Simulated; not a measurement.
**Na started in the widest void in zincblende BeS, 65 atoms, charge 0**

All numbers come from an electronic-structure code (PAW, plane waves, no spin–orbit coupling) at the single k point (¼, ¼, ¼) without its symmetry partners. The atoms were relaxed with PBEsol in a fixed cell; other functionals are single points on those atoms unless said otherwise. The valence top and gap of the host come from its small cell on a dense mesh, with the band extrema sought between the mesh points, lined up by the mean potential, PBEsol gap 2.91 eV, r²SCAN gap 3.55 eV.

Relaxed structure:

```cif
data_structure
_symmetry_space_group_name_H-M 'P 1'
_symmetry_Int_Tables_number 1
_cell_length_a 9.6760
_cell_length_b 9.6760
_cell_length_c 9.6760
_cell_angle_alpha 90.000
_cell_angle_beta 90.000
_cell_angle_gamma 90.000
_cell_volume 905.91
loop_
_atom_site_label
_atom_site_type_symbol
_atom_site_fract_x
_atom_site_fract_y
_atom_site_fract_z
_atom_site_occupancy
Be1 Be 0.00007 0.99909 0.00032 1
Be2 Be 0.99820 0.99691 0.49975 1
Be3 Be 0.99825 0.49828 0.99851 1
Be4 Be 0.99801 0.50083 0.50274 1
Be5 Be 0.49954 0.99692 0.99848 1
Be6 Be 0.50197 0.99686 0.50225 1
Be7 Be 0.50259 0.50093 0.99822 1
Be8 Be 0.51422 0.50859 0.51479 1
Be9 Be 0.24647 0.24849 0.99813 1
Be10 Be 0.23528 0.24065 0.51329 1
Be11 Be 0.24937 0.75269 0.99850 1
Be12 Be 0.24700 0.75276 0.50230 1
Be13 Be 0.75052 0.25113 0.99881 1
Be14 Be 0.75102 0.24877 0.50275 1
Be15 Be 0.74884 0.75060 0.00049 1
Be16 Be 0.75098 0.75289 0.49979 1
Be17 Be 0.24754 0.99755 0.24756 1
Be18 Be 0.24999 0.99758 0.75145 1
Be19 Be 0.23645 0.50946 0.23596 1
Be20 Be 0.24722 0.50180 0.75183 1
Be21 Be 0.75145 0.99759 0.25006 1
Be22 Be 0.74948 0.99991 0.74949 1
Be23 Be 0.75182 0.50182 0.24717 1
Be24 Be 0.75142 0.49915 0.75139 1
Be25 Be 0.99798 0.24860 0.24656 1
Be26 Be 0.99856 0.25122 0.75060 1
Be27 Be 0.99831 0.75277 0.24949 1
Be28 Be 0.00035 0.75062 0.74891 1
Be29 Be 0.51303 0.24130 0.23482 1
Be30 Be 0.50263 0.24880 0.75114 1
Be31 Be 0.50214 0.75286 0.24702 1
Be32 Be 0.49968 0.75297 0.75102 1
S1 S 0.12488 0.12490 0.12498 1
S2 S 0.11910 0.11903 0.63125 1
S3 S 0.11898 0.63116 0.11916 1
S4 S 0.12492 0.62539 0.62537 1
S5 S 0.63108 0.11905 0.11932 1
S6 S 0.62518 0.12499 0.62532 1
S7 S 0.62528 0.62544 0.12503 1
S8 S 0.63137 0.63171 0.63146 1
S9 S 0.37476 0.37535 0.11800 1
S10 S 0.37502 0.37567 0.63250 1
S11 S 0.37482 0.87542 0.12441 1
S12 S 0.37483 0.87548 0.62608 1
S13 S 0.87481 0.37546 0.12439 1
S14 S 0.87486 0.37551 0.62610 1
S15 S 0.87486 0.87546 0.12478 1
S16 S 0.87485 0.87549 0.62577 1
S17 S 0.37505 0.11929 0.37514 1
S18 S 0.37537 0.12477 0.87537 1
S19 S 0.37551 0.63219 0.37551 1
S20 S 0.37538 0.62658 0.87551 1
S21 S 0.87530 0.12480 0.37547 1
S22 S 0.87527 0.12556 0.87539 1
S23 S 0.87542 0.62656 0.37545 1
S24 S 0.87532 0.62599 0.87539 1
S25 S 0.11803 0.37529 0.37485 1
S26 S 0.12430 0.37553 0.87494 1
S27 S 0.12432 0.87545 0.37498 1
S28 S 0.12469 0.87547 0.87501 1
S29 S 0.63232 0.37581 0.37508 1
S30 S 0.62609 0.37556 0.87500 1
S31 S 0.62601 0.87552 0.37496 1
S32 S 0.62568 0.87558 0.87498 1
Na1 Na 0.37504 0.37573 0.37541 1
```

Chemical potentials μ are those of reference phases of the elements at zero temperature by the same functional (the usual solids, diamond for C, grey Sn, and the molecules H2, N2, O2, F2, Cl2, Br2 and S8).

```
functional  E(defect) − E(host) − Σ nμ + q·E_VBM (eV)  monopole (eV)  alignment (eV)  formation energy at E_F = VBM (eV)  moment (μB)                          wall time, shared host
    PBEsol                                       3.87           0.00            0.00                                3.87          1.0  120 s on 7 threads of Neoverse-V2 (relaxation)
    r²SCAN                                       4.32           0.00            0.00                                4.32          1.0                58 s on 7 threads of Neoverse-V2
```

r²SCAN one-electron levels near the gap (the ten most localised at most), from the host's valence top:

```csv
level (eV),spin,filling,atoms sharing it,element of the atom with most weight
-0.20,up,1.00,47.8,spread
-0.19,up,1.00,48.1,spread
-0.19,down,1.00,48.1,spread
-0.18,down,1.00,47.8,spread
```

All elements are taken at their own reference at once; growth conditions shift these energies, within the limits that competing phases set.

One k point and a cell of this size can leave errors of several tenths of an eV in such numbers.
